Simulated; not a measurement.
The calculation used DFT PBE, scalar-relativistic, plane waves, PAW. Settings: cutoff 420 eV, Γ-centred meshes spaced at most about 0.3 Å⁻¹, and about 0.25 Å⁻¹ or finer for metals (2π included), Gaussian smearing. Collinear spin in cells that started with moments and kept them past the coarse steps, no spin elsewhere.

These are static total energies at zero pressure.

Two forms of CrAuF3 were relaxed alike.

1. (site moments Cr 2.9 μB)

Space group Pm-3m (No. 221). a = 4.077 Å, b = 4.077 Å, c = 4.077 Å, α = 90.00°, β = 90.00°, γ = 90.00°
```
atom  site  symmetry       x       y       z
  Cr    1a      m-3m  0.0000  0.0000  0.0000
  Au    1b      m-3m  0.5000  0.5000  0.5000
   F    3d    4/mm.m  0.5000  0.0000  0.0000
```

2. (site moments Cr 2.7; F -0.2 (×3) μB)

Space group P6/mmm (No. 191). a = 4.305 Å, b = 4.305 Å, c = 5.330 Å, α = 90.00°, β = 90.00°, γ = 120.00°
| atom | site | symmetry | x | y | z |
| --- | --- | --- | --- | --- | --- |
| Cr | 1b | 6/mmm | 0.0000 | 0.0000 | 0.5000 |
| Au | 1a | 6/mmm | 0.0000 | 0.0000 | 0.0000 |
| F | 3g | mmm | 0.5000 | 0.0000 | 0.5000 |

Task: Which form is favoured at zero pressure, and by what margin per atom?

Result: Cell 1 is lower, by 0.83 eV/atom. Cell 1 has the cubic perovskite type, space group Pm-3m (No. 221), 13.6 Å³/atom and no gap on its mesh; cell 2 has space group P6/mmm (No. 191), 17.1 Å³/atom and no gap. Counting F atoms around Au and Cr (those within 1.25 times the shortest such distance or 1.15 times the sum of covalent radii; the shortest distance is added where it is long for a bond), cell 1 has Cr 6, Au 12 from 2.9 Å and cell 2 has Cr 6, Au 12 from 3.4 Å. The denser one is the lower, and pressure would at first widen the difference. In cell 1, Cr is surrounded by 6 F at 2.04 Å; Au has 12 F at 2.88 Å (long contacts); around F lie 2 Cr at 2.04 Å, 4 Au at 2.88 Å and 8 F at 2.88 Å. In cell 2, Cr is surrounded by 6 F at 2.15 Å and 2 Au at 2.66 Å; around Au lie 2 Cr at 2.66 Å; around F lie 2 Cr at 2.15 Å and 4 F at 2.15 Å. Both come from invented guesses.

Spin–orbit coupling, which can matter for Au, is left out. In such compounds of Cr a zero gap at this level may well be an artefact, since no Hubbard U is applied. The magnetic state reached may not be the lowest. Cells relaxed within their symmetry can be saddle points. Some candidate types were left out of the draw beforehand, so a known form may be missing.

Run times: of two of the runs behind this (PBE cell relaxation; inputs of 5 atoms), the shorter needed 97 s of wall time and the longer 2.9 min, on one thread of Intel Xeon at 2.7 GHz. Launch command: `dft run input.yaml --threads 1 --pin off --max-ram 2560MiB --backend cpu --events-out ev --progress --plain --runs-dir out`. The hosts were shared, and the program was a development build.
